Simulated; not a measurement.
An ordered 6-atom cell of B3SbAs2 on the zincblende lattice (I-4m2) at its r2SCAN geometry, run in a plane-wave code at 2 levels of theory. The calculation is spin-unpolarised, and the structure need not be a phase that has been made.

The r2SCAN input:
```yaml
crystal:
  lattice:
    - [-1.7456845286, 1.7456845286, 7.4334808986]
    - [1.7456845286, -1.7456845286, 7.4334808986]
    - [1.7456845286, 1.7456845286, -7.4334808986]
  atoms:
    - { symbol: As, position: [0.1706747866, 0.1706747866, 0.0] }
    - { symbol: B, position: [0.75, 0.25, 0.5] }
    - { symbol: As, position: [0.8293252134, 0.8293252134, 0.0] }
    - { symbol: B, position: [0.4075659882, 0.9075659882, 0.5] }
    - { symbol: Sb, position: [0.5, 0.5, 0.0] }
    - { symbol: B, position: [0.0924340118, 0.5924340118, 0.5] }
kpoints:
  mp_grid: { grid: [10, 10, 10] }
  band_path:
    path:
      - [0.0, 0.0, 0.0]
      - [0.0, 0.0, 0.5]
      - [0.25, 0.25, 0.25]
      - [0.0, 0.5, 0.0]
      - [0.5, 0.5, -0.5]
      - [0.2637875492, 0.7362124508, -0.2637875492]
      - [-0.2637875492, 0.2637875492, 0.2637875492]
      - [-0.0275750984, 0.0275750984, 0.5]
      - [0.5, 0.5, -0.0275750984]
      - [0.203125, 0.203125, -0.203125]
    npoints: 1
hamiltonian:
  xc: r2scan
scf:
  occupations: { method: fixed }
  n_extra_bands: 5
output:
  forces: true
  stress: true
  eigenvalues: true
  write_density: true
  write_potential: true
  elf: true
  volumetric_format: npy
```

Main results, then, where recorded, the levels near the gap in eV from the Fermi energy (columns number the bands from 0), one row a point of the path (Γ, X, P, N, M, S, S₀, R, G, Γ–M (0.41)):
```
Crystal: 6 atoms, lattice volume = 90.612 Å³
Symmetry: 8 space group operations
Space group: I-4m2 (ITA 119)
```
```
Basis set: ecut = 500 eV, 2287 PW (Γ), FFT grids on a1−a2, a2, a1+a3
k-points: 102 of 1000 (time reversal used)
SCF converged after 7 iterations
Free energy (F): -16697.398197 eV
Fermi energy:    10.946987 eV
--- Forces (eV/Å), atoms counted from 1 ---
  atom   1  As      0.00000      0.00000      0.00153
  atom   2  B       0.00000      0.00000      0.00000
  atom   3  As      0.00000      0.00000    -0.00153
  atom   4  B       0.00000      0.00000      0.00093
  atom   5  Sb      0.00000      0.00000      0.00000
  atom   6  B       0.00000      0.00000    -0.00093
--- Stress (GPa, compression-positive) ---
       -0.004009       0.000000       0.000000
        0.000000      -0.004009       0.000000
        0.000000       0.000000      -0.015795
  P = ⅓ Tr σ = -0.0079 GPa (-0.079 kbar)
```
```tsv
band_24	band_25	band_26	band_27	band_28	band_29
-0.165	0.000	0.000	1.041	1.107	2.663
-5.077	-4.265	-4.136	1.185	1.533	3.294
-4.693	-4.585	-4.260	1.800	1.956	2.214
-2.528	-2.005	-1.100	2.168	2.876	3.921
-2.273	-1.306	-1.306	1.073	1.338	2.169
-2.523	-2.435	-1.076	2.391	2.591	3.798
-2.523	-2.435	-1.076	2.391	2.591	3.798
-4.999	-4.302	-4.176	1.267	1.615	3.297
-4.999	-4.302	-4.176	1.267	1.615	3.297
-0.705	-0.422	-0.422	0.992	1.277	2.265
```

With r2SCAN the valence top lies at Γ and the conduction bottom at Γ–M (0.41 of the way from Γ), 0.99 eV higher; the smallest vertical gap, at Γ, is 1.04 eV.

Task: In the first input these blocks are replaced (the band path and keys that only write files left aside):
```yaml
kpoints:
  mp_grid: { grid: [6, 6, 6] }
hamiltonian:
  xc: pbe0
```
What comes out?

Result:
```
Basis set: ecut = 420 eV, 1761 PW (Γ), FFT grids on a1+a3, a2+a3, a3
k-points: 30 of 216 (time reversal used)
hybrid outer 1: dexx = +2.138e-2 eV, tail = 1.30e-4 eV
hybrid outer 2: dexx = +2.792e-6 eV, tail = 6.41e-8 eV, Δε = 2.68e-3 eV, ΔF = 1.41e-3 eV/Å
hybrid SCF converged: 2 outer / 13 inner (+4 warm-up)
Free energy (F): -16670.066715 eV
Fermi energy:    10.333805 eV
--- Forces (eV/Å), atoms counted from 1 ---
  atom   1  As      0.00000      0.00000    -0.00646
  atom   2  B       0.00000      0.00000      0.00000
  atom   3  As      0.00000      0.00000      0.00646
  atom   4  B       0.00000      0.00000      0.02704
  atom   5  Sb      0.00000      0.00000      0.00000
  atom   6  B       0.00000      0.00000    -0.02704
--- Stress (GPa, compression-positive) ---
       -1.337708       0.000000       0.000000
        0.000000      -1.337708       0.000000
        0.000000       0.000000      -1.561244
  P = ⅓ Tr σ = -1.4122 GPa (-14.122 kbar)
```
```tsv
band_24	band_25	band_26	band_27	band_28	band_29
-0.150	0.000	0.000	2.180	2.209	3.865
-5.357	-4.464	-4.337	2.279	2.615	4.468
-4.926	-4.806	-4.473	2.915	3.087	3.341
-2.631	-2.080	-1.162	3.392	4.128	5.178
-2.344	-1.351	-1.351	2.205	2.450	3.377
-2.616	-2.531	-1.138	3.615	3.829	5.033
-2.616	-2.531	-1.138	3.615	3.829	5.033
-5.271	-4.505	-4.380	2.365	2.701	4.473
-5.271	-4.505	-4.380	2.365	2.701	4.473
-0.698	-0.420	-0.420	2.108	2.412	3.397
```
With PBE0 the valence top lies at Γ and the conduction bottom at Γ–M (0.41 of the way from Γ), 2.11 eV higher; the smallest vertical gap, at Γ, is 2.18 eV. The mean pressure at these positions is -1.4 GPa, compression counted positive. The stress of a hybrid is loosely converged here.

Small level splittings and stresses of the hybrids carry the error of their coarser meshes.

Totals of different functionals can't be compared.

Spin-orbit coupling is left out, which matters wherever the heavy atoms make up the band edges.

Wall times with 6 atoms in the input: PBE band structure, 17 s; r2SCAN single point, 32 s; PBE relaxation, 51 s; r2SCAN relaxation, 69 s; PBE0 single point, 4.7 min. They ran on 4 threads of Arm Neoverse V2. Launch command: `dft run input.yaml --threads 4 --pin off --max-ram 6451MiB --backend cpu --events-out ev --progress --plain --runs-dir out`. Each time covers all that its run computed. The hosts were shared, so the times are rough. The program was a development build.
